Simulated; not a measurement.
## F-GeGe-F chair monolayer in a perpendicular field

What dipole does a perpendicular field induce in the F-GeGe-F chair monolayer? A positive field points along +c.

Main program and level: unnamed code; plane-wave DFT, PBE-D4, built-in PAW (set soft_1); PAW set soft_1, in the first sound run; inputs show where later runs differ.

## 1. Set-up

The cell holds 4 atoms: 2 F and 2 Ge. Cell: a = 3.960 Å, b = 3.960 Å, c = 39.640 Å, α = 90.0°, β = 90.0°, γ = 120.0°. Vacuum lies along c.

## 2. Relaxing the slab

The starting cell is a guess, so the in-plane lattice and the atoms are relaxed first, with the slab cut off from its images along the normal.

Input file input.yaml:

```yaml
crystal:
  lattice:
    - [3.96, 0.0, 0.0]
    - [-1.98, 3.429460599, 0.0]
    - [0.0, 0.0, 39.6399999988]
  atoms:
    - { symbol: F, position: [0.6666666667, 0.3333333333, 0.4452573159] }
    - { symbol: Ge, position: [0.6666666667, 0.3333333333, 0.4899091826] }
    - { symbol: Ge, position: [0.3333333333, 0.6666666667, 0.5100908174] }
    - { symbol: F, position: [0.3333333333, 0.6666666667, 0.5547426841] }
  periodic: [true, true, false]
kpoints:
  mp_grid: { grid: [12, 12, 1] }
hamiltonian:
  xc: pbe
  dispersion: d4
  pseudopotentials: { kind: paw, paw: { folder: soft_1 } }
scf:
  occupations: { method: fermi_dirac, width: 0.05 }
  convergence: { dr2_threshold: 1.0e-09 }
relax:
  f_tol: 0.004
  max_steps: 90
  cell: {}
output:
  write_potential: true
  write_density: true
  volumetric_format: npy
```

On the command line:

```bash
> dft run input.yaml --threads 4 --pin off --max-ram 6144MiB --backend cpu --events-out ev --progress --plain --runs-dir out
```

Numbers of over 12 decimals in the logs are rounded to 6 here.

Log:

```text
Warning: relax.cell: scf.convergence.dr2_threshold = 1e-9 eV is looser than the 1.94518848032e-10 eV advised for a relaxation that steers and ends on the stress (1e-10 eV for each atom of the cell: 4, times the square of relax.cell.stress_2d_tol = 0.05 N/m over 14.3 Å (the atoms' height at the walk's start and 5 Å past either face), 3.487e-2 GPa, over a crystal's default 0.05). What an SCF threshold leaves in a stress goes as its square root, and in the free energy as the threshold itself, and one threshold admits the most on a small cell: [figures from the program's tests cut] Set scf.convergence.dr2_threshold to 1.94518848032e-10 eV or tighter. [rest of the remark cut]
Engine: dft, aarch64-unknown-linux-gnu
Pseudopotentials: kind: paw
Pseudopotential: F, paw, valence charge 7, recommended cutoff 420 eV (normal), soft_1/F.paw
Pseudopotential: Ge, paw, valence charge 14, recommended cutoff 420 eV (normal), soft_1/Ge.paw
Functional definition: PBE
  parameter kappa = 0.804
  parameter beta = 0.066725
  exchange = pbe_x(kappa = kappa, mu = beta*pi^2/3)
  correlation = pbe_c(beta = beta)
Crystal: 4 atoms, lattice volume = 538.338 Å³
Basis set: ecut = 420 eV, 10645 PW (Γ), exchange–correlation on 54×54×540 points (8 copies of the dense FFT grid, shifted against one another)
Bands: 26, of which v1, the nominal top of the filled ones, is band 21 counted from 1 (20 counted from 0)
Symmetry: 12 space group operations
Space group: P-3m1 (ITA 164), of the structure as read, at distance tolerance 8.1e-5 Å
k-points: 19 of 144
Non-local potential: F, projectors of the file, l = 0: 2, l = 1: 2, l = 2: 1
Non-local potential: Ge, projectors of the file, l = 0: 2, l = 1: 2, l = 2: 3, l = 3: 1
PAW form: soft (Blöchl's): semilocal exchange-correlation on the pseudo side does not see the compensation charge
PAW one-centre angular grid: F, 110 points (default); XC on 64 Gauss nodes
PAW one-centre angular grid: Ge, 590 points (default); XC on 64 Gauss nodes
Initial density: superposition of atomic densities (neutral atoms: chi_scale 0, normalization atom)
Initial wavefunctions: pseudopotential atomic-orbital guess
Functional: x = pbe(κ = 0.804, μ = 0.219515), c = pbe(β = 0.066725)
SCF iter   1: F=—  HF=-10208.201687 eV  |F-HF|=—  |Δ(HF+E_count)|=         —  Δρ=3.31e-2  dr2=5.51e0  ethr=3.10e-3  ⟨swp⟩=10.4  Hψ=2761  notcnv=0
preconditioner: auto → Resta (q_TF=auto, 1.783 Å⁻¹)  ε∞=1.4  [insulator: Δε(μ)=0.294 eV  Ē_g=11.107 eV  σ=0.050 eV  W_gap=0.90  n_scr=22 (ndim 8)  ℏωp=6.8 eV  f_vac=0.834  D(μ)=0.06/eV (n_scr^D=0)  ε∞_Penn≈1.4  vacuum switching on, ρ_ref=8.9e-3 e/Å³]
SCF iter   2: F=—  HF=-10207.182428 eV  |F-HF|=—  |Δ(HF+E_count)|=    1.02e0  Δρ=2.54e-2  dr2=1.83e0  ethr=3.10e-3  ⟨swp⟩=4.4  Hψ=1296  notcnv=0  defer=10
SCF iter   3: F=—  HF=-10206.795628 eV  |F-HF|=—  |Δ(HF+E_count)|=   3.87e-1  Δρ=7.43e-3  dr2=1.90e-1  ethr=3.10e-3  ⟨swp⟩=3.3  Hψ=1043  notcnv=0  defer=11
SCF iter   4: F=—  HF=-10206.780732 eV  |F-HF|=—  |Δ(HF+E_count)|=   1.49e-2  Δρ=2.02e-3  dr2=1.60e-2  ethr=4.52e-4  ⟨swp⟩=3.4  Hψ=1059  notcnv=0  defer=9
SCF iter   5: F=—  HF=-10206.778205 eV  |F-HF|=—  |Δ(HF+E_count)|=   2.53e-3  Δρ=1.82e-4  dr2=1.35e-4  ethr=3.80e-5  ⟨swp⟩=2.8  Hψ=858  notcnv=0  defer=9
SCF iter   6: F=—  HF=-10206.778238 eV  |F-HF|=—  |Δ(HF+E_count)|=   3.30e-5  Δρ=7.91e-5  dr2=2.00e-5  ethr=3.21e-7  ⟨swp⟩=3.1  Hψ=1010  notcnv=0  defer=9
SCF iter   7: F=—  HF=-10206.778195 eV  |F-HF|=—  |Δ(HF+E_count)|=   4.24e-5  Δρ=1.33e-5  dr2=1.18e-6  ethr=4.76e-8  ⟨swp⟩=2.8  Hψ=964  notcnv=0  defer=9
SCF iter   8: F=—  HF=-10206.778214 eV  |F-HF|=—  |Δ(HF+E_count)|=   1.82e-5  Δρ=9.21e-6  dr2=4.97e-7  ethr=2.82e-9  ⟨swp⟩=2.9  Hψ=1007  notcnv=0  defer=9
SCF iter   9: F=—  HF=-10206.778213 eV  |F-HF|=—  |Δ(HF+E_count)|=   7.04e-8  Δρ=1.29e-6  dr2=8.52e-9  ethr=1.18e-9  ⟨swp⟩=3.4  Hψ=967  notcnv=0  defer=9
SCF iter  10: F=-10206.778213 eV  HF=-10206.778213 eV  |F-HF|=2.16e-10  |Δ(HF+E_count)|=   4.50e-9  Δρ=2.89e-7  dr2=3.48e-10  ethr=2.38e-12  ⟨swp⟩=11.2  Hψ=3600  notcnv=0
SCF 1 converged in 10 iterations: F = -10206.778213 eV  dr2 = 3.48e-10
  greatest PAW one-centre occupation: 0.998 electrons in one spin orbital (limit 2), on the Ge atom at site 2 (counted from 0), in its partial waves of l = 2
relax step   1: F+E_penalty+E_count = -10206.77821348 eV  Δ(F+E_penalty+E_count) = +0.000e0 eV  max|allowed force component| = 3.123e-1 eV/Å  Δτ_max = 0.0000 Å  P = +3.268 N/m  Ω = 538.338 Å³  fix = [c, alpha, beta]  reactions: c +0.000 N/m  (10 SCF iters, accepted)
Crystal: 4 atoms, lattice volume = 578.337 Å³
Basis set: ecut = 420 eV, 11233 PW (Γ), exchange–correlation on 54×54×540 points (8 copies of the dense FFT grid, shifted against one another)
Initial density: handed on by an earlier stage of this run
Initial wavefunctions: those handed on with the density
iter 1 solved again at ethr=4.78e-4 eV; its pass at ethr=3.10e-3 eV (dr2=2.01e-1 eV) is discarded
SCF iter   1: F=—  HF=-10206.981170 eV  |F-HF|=—  |Δ(HF+E_count)|=         —  Δρ=1.11e-2  dr2=2.05e-1  ethr=4.78e-4  ⟨swp⟩=2.0  Hψ=3451  notcnv=0
preconditioner: auto → Resta (q_TF=auto, 1.762 Å⁻¹)  ε∞=1.2  [insulator: Δε(μ)=0.342 eV  Ē_g=20.921 eV  σ=0.050 eV  W_gap=0.93  n_scr=22 (ndim 8)  ℏωp=10.0 eV  f_vac=0.852  D(μ)=0.03/eV (n_scr^D=0)  ε∞_Penn≈1.2  vacuum switching on, ρ_ref=3.2e-2 e/Å³]
SCF iter   2: F=—  HF=-10206.947157 eV  |F-HF|=—  |Δ(HF+E_count)|=   3.40e-2  Δρ=5.30e-3  dr2=5.83e-2  ethr=4.78e-4  ⟨swp⟩=3.4  Hψ=874  notcnv=0
SCF iter   3: F=—  HF=-10206.944430 eV  |F-HF|=—  |Δ(HF+E_count)|=   2.73e-3  Δρ=2.91e-3  dr2=1.90e-2  ethr=1.39e-4  ⟨swp⟩=3.1  Hψ=1040  notcnv=0  defer=16
SCF iter   4: F=—  HF=-10206.941948 eV  |F-HF|=—  |Δ(HF+E_count)|=   2.48e-3  Δρ=5.28e-4  dr2=3.86e-4  ethr=4.52e-5  ⟨swp⟩=2.7  Hψ=802  notcnv=0  defer=16
SCF iter   5: F=—  HF=-10206.942160 eV  |F-HF|=—  |Δ(HF+E_count)|=   2.12e-4  Δρ=7.54e-5  dr2=9.20e-6  ethr=9.19e-7  ⟨swp⟩=3.4  Hψ=984  notcnv=0  defer=16
SCF iter   6: F=—  HF=-10206.942090 eV  |F-HF|=—  |Δ(HF+E_count)|=   6.99e-5  Δρ=1.92e-5  dr2=1.03e-6  ethr=2.19e-8  ⟨swp⟩=3.2  Hψ=1012  notcnv=0  defer=16
SCF iter   7: F=—  HF=-10206.942105 eV  |F-HF|=—  |Δ(HF+E_count)|=   1.51e-5  Δρ=6.00e-6  dr2=7.22e-8  ethr=2.45e-9  ⟨swp⟩=2.7  Hψ=974  notcnv=0  defer=16
SCF iter   8: F=—  HF=-10206.942105 eV  |F-HF|=—  |Δ(HF+E_count)|=   2.50e-8  Δρ=1.73e-6  dr2=7.30e-9  ethr=1.72e-10  ⟨swp⟩=2.2  Hψ=906  notcnv=0  defer=16
SCF iter   9: F=-10206.942105 eV  HF=-10206.942105 eV  |F-HF|=1.27e-11  |Δ(HF+E_count)|=   4.49e-9  Δρ=1.48e-7  dr2=5.72e-11  ethr=2.38e-12  ⟨swp⟩=10.6  Hψ=3519  notcnv=0
[...]
relax step   5: F+E_penalty+E_count = -10206.97695226 eV  Δ(F+E_penalty+E_count) = -3.647e-4 eV  max|allowed force component| = 1.202e-2 eV/Å  Δτ_max = 0.0023 Å  P = -0.006 N/m  Ω = 604.823 Å³  energy of the carried Pulay correction = -1.370e-2 eV  fix = [c, alpha, beta]  reactions: c -0.000 N/m  (6 SCF iters, accepted)
relax step   6: F+E_penalty+E_count = -10206.97699026 eV  Δ(F+E_penalty+E_count) = -3.800e-5 eV  max|allowed force component| = 1.647e-4 eV/Å  Δτ_max = 0.0003 Å  P = -0.001 N/m  Ω = 604.661 Å³  energy of the carried Pulay correction = -1.367e-2 eV  fix = [c, alpha, beta]  reactions: c -0.000 N/m  (5 SCF iters, accepted)
relax step   7: F+E_penalty+E_count = -10207.01077783 eV  Δ(F+E_penalty+E_count) = -3.379e-2 eV  max|allowed force component| = 6.588e-3 eV/Å  Δτ_max = 0.0000 Å  P = +0.460 N/m  Ω = 604.661 Å³  fix = [c, alpha, beta]  reactions: c +0.000 N/m  stress off target by 4.60e-1 N/m on what of the cell is left free  SCF on the basis re-selected at this cell (its energy is not comparable with the rows above)  (6 SCF iters)
relax step   8: F+E_penalty+E_count = -10207.01353681 eV  Δ(F+E_penalty+E_count) = -2.759e-3 eV  max|allowed force component| = 2.205e-3 eV/Å  Δτ_max = 0.0060 Å  P = +0.154 N/m  Ω = 615.068 Å³  energy of the carried Pulay correction = -2.199e-3 eV  fix = [c, alpha, beta]  reactions: c +0.000 N/m  (7 SCF iters, accepted)
relax step   9: F+E_penalty+E_count = -10207.01122105 eV  Δ(F+E_penalty+E_count) = +2.316e-3 eV  max|allowed force component| = 6.331e-2 eV/Å  Δτ_max = 0.0136 Å  P = -0.011 N/m  Ω = 622.880 Å³  energy of the carried Pulay correction = -4.091e-3 eV  fix = [c, alpha, beta]  (7 SCF iters, rejected (line search))
relax step  10: F+E_penalty+E_count = -10207.01324194 eV  Δ(F+E_penalty+E_count) = +2.949e-4 eV  max|allowed force component| = 1.150e-3 eV/Å  Δτ_max = 0.0017 Å  P = +0.047 N/m  Ω = 618.868 Å³  energy of the carried Pulay correction = -3.092e-3 eV  fix = [c, alpha, beta]  reactions: c +0.000 N/m  (7 SCF iters, accepted)
relax step  11: F+E_penalty+E_count = -10207.01654634 eV  Δ(F+E_penalty+E_count) = -3.304e-3 eV  max|allowed force component| = 2.215e-3 eV/Å  Δτ_max = 0.0000 Å  P = +0.064 N/m  Ω = 618.868 Å³  fix = [c, alpha, beta]  reactions: c +0.000 N/m  stress off target by 6.37e-2 N/m on what of the cell is left free  SCF on the basis re-selected at this cell (its energy is not comparable with the rows above)  (6 SCF iters)
relax step  12: F+E_penalty+E_count = -10207.01621850 eV  Δ(F+E_penalty+E_count) = +3.278e-4 eV  max|allowed force component| = 8.500e-4 eV/Å  Δτ_max = 0.0012 Å  P = +0.002 N/m  Ω = 621.178 Å³  energy of the carried Pulay correction = -4.461e-4 eV  fix = [c, alpha, beta]  reactions: c +0.000 N/m  (6 SCF iters, accepted)
iter 1 solved again at ethr=1.61e-7 eV; its pass at ethr=3.10e-3 eV (dr2=6.77e-5 eV) is discarded
SCF iter   1: F=—  HF=-10207.016479 eV  |F-HF|=—  |Δ(HF+E_count)|=         —  Δρ=1.47e-5  dr2=8.44e-8  ethr=1.61e-7  ⟨swp⟩=5.2  Hψ=4939  notcnv=0
preconditioner: auto → LDOS  [insulator: Δε(μ)=0.928 eV  Ē_g=20.603 eV  σ=0.050 eV  W_gap=0.68  n_scr=50 (ndim 8)  ℏωp=9.7 eV  f_vac=0.852  D(μ)=0.22/eV (n_scr^D=2)  ε∞_Penn≈1.2  β→1.0]
SCF iter   2: F=—  HF=-10207.016679 eV  |F-HF|=—  |Δ(HF+E_count)|=   2.00e-4  Δρ=4.59e-6  dr2=6.77e-8  ethr=2.01e-10  ⟨swp⟩=3.9  Hψ=1276  notcnv=0
SCF iter   3: F=—  HF=-10207.016675 eV  |F-HF|=—  |Δ(HF+E_count)|=   4.18e-6  Δρ=3.00e-6  dr2=3.39e-8  ethr=1.61e-10  ⟨swp⟩=2.3  Hψ=913  notcnv=0
SCF iter   4: F=—  HF=-10207.016678 eV  |F-HF|=—  |Δ(HF+E_count)|=   3.29e-6  Δρ=8.45e-7  dr2=2.48e-9  ethr=8.06e-11  ⟨swp⟩=2.8  Hψ=698  notcnv=0
SCF iter   5: F=-10207.016679 eV  HF=-10207.016679 eV  |F-HF|=1.21e-7  |Δ(HF+E_count)|=   7.44e-7  Δρ=3.39e-7  dr2=3.67e-10  ethr=2.38e-12  ⟨swp⟩=16.0  Hψ=4028  notcnv=0
SCF 13 converged in 5 iterations: F = -10207.016679 eV  dr2 = 3.67e-10
relax step  13: F+E_penalty+E_count = -10207.01667888 eV  Δ(F+E_penalty+E_count) = -4.604e-4 eV  max|allowed force component| = 1.012e-3 eV/Å  Δτ_max = 0.0000 Å  P = +0.004 N/m  Ω = 621.178 Å³  fix = [c, alpha, beta]  reactions: c +0.000 N/m  stress off target by 4.41e-3 N/m on what of the cell is left free  SCF on the basis re-selected at this cell (its energy is not comparable with the rows above)  (5 SCF iters)
basis re-selected at this cell: Δ(F+E_penalty+E_count) = -4.604e-4 eV, ΔP = +0.002 N/m vs the last step (what re-selecting the basis moved, of the pressure what is left beyond the Pulay correction that the steps carried, after the strain that the cell walked since its last selection, with what the two solves' SCF thresholds leave and, on support functions, any second-order correction that the steps lacked; it is no m [...]
WARN: The output density's exchange-correlation potential varies sharply where the density is thin. Do not read a vacuum level from v_tot or v_xc, or from such a field of the output density. On a cell that repeats whose density bears no net charge and no dipole along the vacuum's axis use v_es (v_loc + v_h of the components); under efield.dipole_correction with no amplitude use v_es + v_field, which holds any externa [...]
SCF converged after 5 iterations
Free energy (F): -10207.016679 eV
Harris-Foulkes:  -10207.016679 eV  (|F-HF|=1.21e-7)
Internal energy: -10207.014801 eV  (E = F + TS)
E sigma→0 (E₀):  -10207.015740 eV
Entropy (-TS):   -0.001877 eV (-0.469 meV/atom)
Fermi energy:    -7.025629 eV
--- Per-component energies (eV) ---
  E_band       = -961.390498
  E_kinetic    = 576.633993
  E_local      = -92495.877292  (includes V_loc(G=0)·N_el)
  E_nonlocal   = 609.788904
  E_hartree    = 45700.234447
  E_xc         = -294.903921
  E_vxc        = -324.367773  (∫ρ·V_xc dr)
  E_paw        = -4436.221037  (= ΣΔE_a)
  E_vpaw       = -728.037515  (= ΣTr[D̂ρ^β])
  E_aug_tail   = 0.001409  (compensation charges beyond the density's cutoff)
  E_ewald      = 40133.726237
  E_disp       = -0.397541  (pairwise vdW)
  E_smearing   = -0.001877  (= −TS)
  E_closure    = 0.000000  (closes the sum)
  Σ components = -10207.016679   (vs F -10207.016679, Δ=0.00e0)
--- Forces (eV/Å), atoms counted from 1 ---
  atom   1  F     -0.00000000     0.00000000    -0.00037975
  atom   2  Ge    -0.00000000     0.00000000    -0.00101230
  atom   3  Ge     0.00000000    -0.00000000     0.00101230
  atom   4  F      0.00000000    -0.00000000     0.00037975
  max |Σ_I F_I| component: 3.70e-17 eV/Å
--- 2D stress c σ (N/m, compression-positive) ---
        0.004406       0.000000      -0.000000
       -0.000000       0.004406      -0.000000
       -0.000000      -0.000000       0.000000
  P = ½ c Tr σ = 0.0044 N/m
--- Band table (eV; the first three rows and the last of 19) ---
  k-point 0: bands = [... 17 lower, -10.9020, -10.9020, -7.1674, -7.0633, -7.0633, -5.0708, -3.0858, -3.0858, ... 1 higher]
  k-point 1: bands = [... 17 lower, -10.9019, -10.8949, -8.1395, -7.1731, -6.1352, -4.9599, -3.1172, -2.8323, ... 1 higher]
  k-point 2: bands = [... 17 lower, -10.9032, -10.8774, -9.0269, -7.4264, -5.4901, -4.7053, -2.8682, -2.1566, ... 1 higher]
  k-point 18: bands = [... 17 lower, -11.0088, -10.5621, -10.5621, -9.0835, -2.5500, -2.5500, -1.5766, -1.5766, ... 1 higher]
  the weakly bound empty levels are not read free of the cell's end (no_gap_told)
--- Relaxed structure (10 steps of the walk, 9 accepted, 3 SCFs on fresh bases) ---
  F+E_penalty+E_count = -10207.01667888 eV   max|allowed force component| = 1.012e-3 eV/Å   (the final SCF, on the basis selected at the relaxed cell)
  cell:  # Å, volume = 621.1785 Å³
    - [4.253790, 0.0, 0]
    - [-2.126895, 3.683890, 0]
    - [0, 0, 39.6399999988]
  atoms:
    - { symbol: F, position: [0.666667, 0.333333, 0.447858] }
    - { symbol: Ge, position: [0.666667, 0.333333, 0.492512] }
    - { symbol: Ge, position: [0.333333, 0.666667, 0.507488] }
    - { symbol: F, position: [0.333333, 0.666667, 0.552142] }
```

Run time: 61 s. Hardware: 4 threads of Arm Neoverse V1, shared host; peak memory 1 GiB.

Step by step:

```
step  energy less that of the first step (eV)  largest force component (eV/Å)  volume (Å³)
   1                                   0.0000                          0.3123       538.34
   2                                  -0.1639                          0.2161       578.34
   3                                  -0.1930                          0.1970       611.58
   4                                  -0.1984                          0.0636       605.78
   5                                  -0.1987                          0.0120       604.82
   6                                  -0.1988                          0.0002       604.66
  7*                                  -0.2326                          0.0066       604.66
   8                                  -0.2353                          0.0022       615.07
   9                                  -0.2330                          0.0633       622.88
  10                                  -0.2350                          0.0011       618.87
 11*                                  -0.2383                          0.0022       618.87
  12                                  -0.2380                          0.0008       621.18
 13*                                  -0.2385                          0.0010       621.18
```

Relaxation steps marked * repeat the geometry before them on a plane-wave basis chosen anew for their cell, so energy and pressure can jump there. Relaxation step 9 was tried and not accepted.

Forces are held to the 12 operations that the run works with; a distortion that breaks them can't arise in this run.

```
cell as run  before  after  change
      a (Å)   3.960  4.254  +7.4 %
      b (Å)   3.960  4.254  +7.4 %
```

The atoms that moved most (Å, along periodic axes as changes of fractional coordinates times the final cell, across vacuum about the mean position):

```
atom     dx     dy      dz  length
 Ge3  0.000  0.000  -0.103   0.103
 Ge2  0.000  0.000   0.103   0.103
  F1  0.000  0.000   0.103   0.103
  F4  0.000  0.000  -0.103   0.103
```

The relaxed structure:

```cif
data_structure
_symmetry_space_group_name_H-M 'P 1'
_symmetry_Int_Tables_number 1
_cell_length_a 4.2538
_cell_length_b 4.2538
_cell_length_c 39.6400
_cell_angle_alpha 90.000
_cell_angle_beta 90.000
_cell_angle_gamma 120.000
_cell_volume 621.18
loop_
_atom_site_label
_atom_site_type_symbol
_atom_site_fract_x
_atom_site_fract_y
_atom_site_fract_z
_atom_site_occupancy
F1 F 0.66667 0.33333 0.44786 1
Ge2 Ge 0.66667 0.33333 0.49251 1
Ge3 Ge 0.33333 0.66667 0.50749 1
F4 F 0.33333 0.66667 0.55214 1
```

This step gave:

```
energy at zero smearing : -10207.0157 eV
```

The lattice constant a goes from 3.960 to 4.254 Å.

[end of part 1 of 4]

[Logs are printed without paths, hosts, clocks, repeated set-up lines and the standing remarks that a program may print on its own settings, such as how far it seeks lower states.]

[Hosts, paths, dates, database ids (printed as entryN), source tags and the programs' standing remarks are cut or masked in the printed files.]

[Maps of the electrostatic potential energy from the program leave out the sawtooth potential of an applied field or a dipole correction, so their vacuum need not be flat; planar profiles and work functions include it.]
